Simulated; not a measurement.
What a trial cell of Zn2SeS relaxes into

All numbers below come from DFT PBE, scalar-relativistic, plane waves, PAW.

Zn2SeS was placed on the sites of a reported Na2MgPb cell (P6_3/mmc, No. 194), with S in place of Mg, Se in place of Pb, Zn in place of Na, at a guessed volume.

Input of the last, converged step (default PAW datasets):

```yaml
crystal:
  lattice:
    - [4.6993605847, 0.0, 0.0]
    - [-2.3496802924, 4.0697656479, 0.0]
    - [0.0, 0.0, 8.1117848496]
  atoms:
    - { symbol: Zn, position: [0.3333333333, 0.6666666667, 0.5797300138] }
    - { symbol: Zn, position: [0.6666666667, 0.3333333333, 0.0797300138] }
    - { symbol: Zn, position: [0.3333333333, 0.6666666667, 0.9202699862] }
    - { symbol: Zn, position: [0.6666666667, 0.3333333333, 0.4202699862] }
    - { symbol: Se, position: [0.3333333333, 0.6666666667, 0.25] }
    - { symbol: Se, position: [0.6666666667, 0.3333333333, 0.75] }
    - { symbol: S, position: [0.0, 0.0, 0.25] }
    - { symbol: S, position: [0.0, 0.0, 0.75] }
basis:
  ecutwfc: 420
kpoints:
  mp_grid: { grid: [12, 12, 6] }
hamiltonian:
  xc: pbe
scf:
  occupations: { method: gaussian, width: 0.1 }
output:
  forces: true
  stress: true
  eigenvalues: true
  write_density: true
  write_potential: true
  elf: true
  volumetric_format: npy
relax:
  adjacent_minimum: "off"
  f_tol: 0.01
  max_steps: 80
  cell: { stress_tol: 0.05 }
```

Launched as:

```bash
dft run input.yaml --threads 1 --pin off --max-ram 2560MiB --backend cpu --events-out ev --progress --plain --runs-dir out
```

The run took 3.4 min on 1 thread of Intel(R) Xeon(R) Platinum 8259CL CPU @ 2.50GHz (Skylake/Cascade Lake) (shared host), peak memory 0.82 GiB.

End of the output:

```
SCF converged after 6 iterations
Free energy (F): -26015.705411 eV
Harris-Foulkes:  -26015.705411 eV  (|F-HF|=5.35e-10)
Internal energy: -26015.690649 eV  (E = F + TS)
E sigma→0 (E₀):  -26015.698030 eV
Entropy (-TS):   -0.014762 eV (-1.845 meV/atom)
Fermi energy:    8.646515 eV
--- Per-component energies (eV) ---
  E_band       = -648.087916
  E_kinetic    = 963.019637
  E_local      = -12077.641486  (includes V_loc(G=0)·N_el)
  E_nonlocal   = 1325.834542
  E_hartree    = 5437.256341
  E_xc         = -945.290690
  E_vxc        = -570.610986  (∫ρ·V_xc dr)
  E_paw        = -12335.705308  (= ΣΔE_a)
  E_vpaw       = -1163.199482  (= ΣTr[D̂ρ^β])
  E_aug_tail   = -0.002646  (compensation charges beyond the density's cutoff)
  E_ewald      = -8383.161038
  E_smearing   = -0.014762  (= −TS)
  E_closure    =  0.000000  (closes the sum)
  Σ components = -26015.705411   (vs F -26015.705411, Δ=0.00e0)
--- Forces (eV/Å), atoms counted from 1 ---
  atom   1  Zn     0.00000000     0.00000000    -0.00035484
  atom   2  Zn     0.00000000     0.00000000    -0.00035484
  atom   3  Zn     0.00000000     0.00000000     0.00035484
  atom   4  Zn     0.00000000     0.00000000     0.00035484
  atom   5  Se     0.00000000     0.00000000     0.00000000
  atom   6  Se     0.00000000     0.00000000     0.00000000
  atom   7  S      0.00000000     0.00000000     0.00000000
  atom   8  S      0.00000000     0.00000000     0.00000000
  max |Σ_I F_I| component: 3.82e-17 eV/Å
--- Stress (GPa, compression-positive) ---
        0.029858       0.000000       0.000000
        0.000000       0.029858       0.000000
        0.000000       0.000000       0.047067
  P = ⅓ Tr σ = 0.0356 GPa (0.356 kbar)
--- Relaxed structure (4 steps of the walk, 4 accepted, 1 SCFs on fresh bases) ---
  F+E_penalty+E_count = -26015.70541105 eV   max|allowed force component| = 3.548e-4 eV/Å   (the final SCF, on the basis selected at the relaxed cell)
  cell:  # Å, volume = 154.0469 Å³
    - [4.716711, 0.000000, 0.000000]
    - [-2.358355, 4.084791, 0.000000]
    - [0.000000, 0.000000, 7.995467]
  atoms:
    - { symbol: Zn, position: [0.333333, 0.666667, 0.582360] }
    - { symbol: Zn, position: [0.666667, 0.333333, 0.082360] }
    - { symbol: Zn, position: [0.333333, 0.666667, 0.917640] }
    - { symbol: Zn, position: [0.666667, 0.333333, 0.417640] }
    - { symbol: Se, position: [0.333333, 0.666667, 0.250000] }
    - { symbol: Se, position: [0.666667, 0.333333, 0.750000] }
    - { symbol: S, position: [0.000000, 0.000000, 0.250000] }
    - { symbol: S, position: [0.000000, 0.000000, 0.750000] }
```

Total energies depend on the potentials used, so only differences within one code and one set of settings carry meaning.

The result has space group P6_3/mmc (No. 194). Zn has 1 Se at 2.66 Å, 1 Zn at 2.68 Å, 3 Zn at 3.02 Å, 3 S at 3.04 Å and 3 Se at 3.04 Å; Se has 2 Zn at 2.66 Å, 3 S at 2.72 Å and 6 Zn at 3.04 Å; around S lie 3 Se at 2.72 Å and 6 Zn at 3.04 Å.

Against the elements it lies at 0.34 eV/atom. The zero of energy is the elements' standard structures at the same level; no fitted shifts are applied.

For metals, differences of a few meV/atom aren't resolved.

A structure relaxed within its symmetry needn't be a true minimum.